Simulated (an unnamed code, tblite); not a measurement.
## A script for PbI$_{2}$ (GFN1-xTB)

These are simulated results from tblite 0.8.0, not measurements. The cell was built from a prototype and was relaxed with r2SCAN in plane waves (unnamed code). It may be hypothetical. It is a single sheet, repeated along a and b, with vacuum along c. All runs are without spin polarisation.

The sheet's in-plane cell has a = 4.626 Å, b = 4.626 Å (γ = 120.0°), and its outermost atoms lie 3.72 Å apart along the normal. Pb has 6 I at 3.26 Å; I has 3 Pb at 3.26 Å.

tblite solves periodic systems at the zone centre alone, so the script builds a cluster of 3×3×1 conventional cells (27 atoms), which folds in a coarse mesh of k points.

The script, run.py:

```python
import json
from ase import Atoms
from ase.build import make_supercell
from ase.units import Bohr, GPa, Hartree
from tblite.interface import Calculator

atoms = Atoms(['Pb', 'I', 'I'],
              cell=[[4.625783, 0.0, 0.0], [-2.3128915, 4.00604559, 0.0], [0.0, 0.0, 30.76490007]],
              scaled_positions=[[0.0, 0.0, 0.292541174], [0.333333333, 0.666666667, 0.35307557], [0.666666667, 0.333333333, 0.232006779]],
              pbc=True)
cluster = make_supercell(atoms, [[3, 0, 0], [0, 3, 0], [0, 0, 1]])
calc = Calculator('GFN1-xTB', cluster.numbers, cluster.positions / Bohr, lattice=cluster.cell[:] / Bohr, periodic=cluster.pbc)
calc.set('temperature', 0.02 / Hartree)
calc.set('max-iter', 150)
res = calc.singlepoint()
levels = res.get('orbital-energies') * Hartree
nv = round(res.get('orbital-occupations').sum() / 2)
cells = len(cluster) // len(atoms)
out = {'energy_per_cell': res.get('energy') * Hartree / cells, 'homo': levels[nv - 1], 'lumo': levels[nv],
       'stress': (-res.get('virial') * Hartree / cluster.get_volume() / GPa).tolist(), 'charges': res.get('charges')[:len(atoms)].tolist(), 'electrons': 2 * nv / cells}
json.dump(out, open('results.json', 'w'))
for key, value in out.items():
    print(key, value)
```

Command: `python run.py`.

What it printed:

```
------------------------------------------------------------
  cycle        total energy    energy error   density error
------------------------------------------------------------
      1     -85.26878978577  -8.5165927E+01   5.5862297E-01
      2     -87.04256318684  -1.7737734E+00   1.5759212E-01
      3     -87.19488165559  -1.5231847E-01   8.6636171E-02
      4     -87.21309079370  -1.8209138E-02   6.4357141E-02
      5     -87.23253383939  -1.9443046E-02   2.0456897E-03
      6     -87.23254581142  -1.1972035E-05   1.1734292E-03
      7     -87.23255366194  -7.8505184E-06   2.3929074E-05
      8     -87.23255365896   2.9759377E-09   3.4323431E-05
      9     -87.23255366603  -7.0660917E-09   8.1181358E-07
------------------------------------------------------------

energy_per_cell -263.7465212997424
homo -9.748386108244585
lumo -6.094294084924638
stress [[-0.8503880715737384, -7.28967869640098e-06, 5.956319397910874e-08], [-7.289678696385533e-06, -0.8503964879337671, -3.391895069259101e-08], [5.956319396422701e-08, -3.3918950677623266e-08, -0.7743452200786637]]
charges [0.4617357695875677, -0.23086855450322302, -0.2308679239785489]
electrons 18.0
```

The cycle table is in hartree for the whole cluster, and the lines after it are in eV (the energy for one cell). The printed stress is in GPa and positive in compression, and the pressure is its mean diagonal, here averaged over the vacuum too.

GFN1-xTB gives a gap of 3.65 eV. On the same cell, plane-wave PBE (unnamed code, 6×6×1 k points and the special points) gives a gap of 2.53 eV and r2SCAN a gap of 2.94 eV; on shared hosts these took about 9.5 and 28 core-seconds on the 3-atom cell. Spin-orbit coupling, left out in all these runs, can cut or reorder the gap by tenths of an eV, up to about 1 eV with Pb or Bi. xTB was fitted to molecules, so gaps, charges and pressures of solids can be far off, and the gap also depends on the size of the cluster.

xTB was fitted mostly to molecules, and a small cluster samples few k points, so gaps, pressures and kinks along a curve can be far from a solid's.

Spin-orbit coupling is left out; in compounds of Pb, Bi, Tl or Hg it can lower a gap by up to about 1 eV, split its edges or invert the bands.
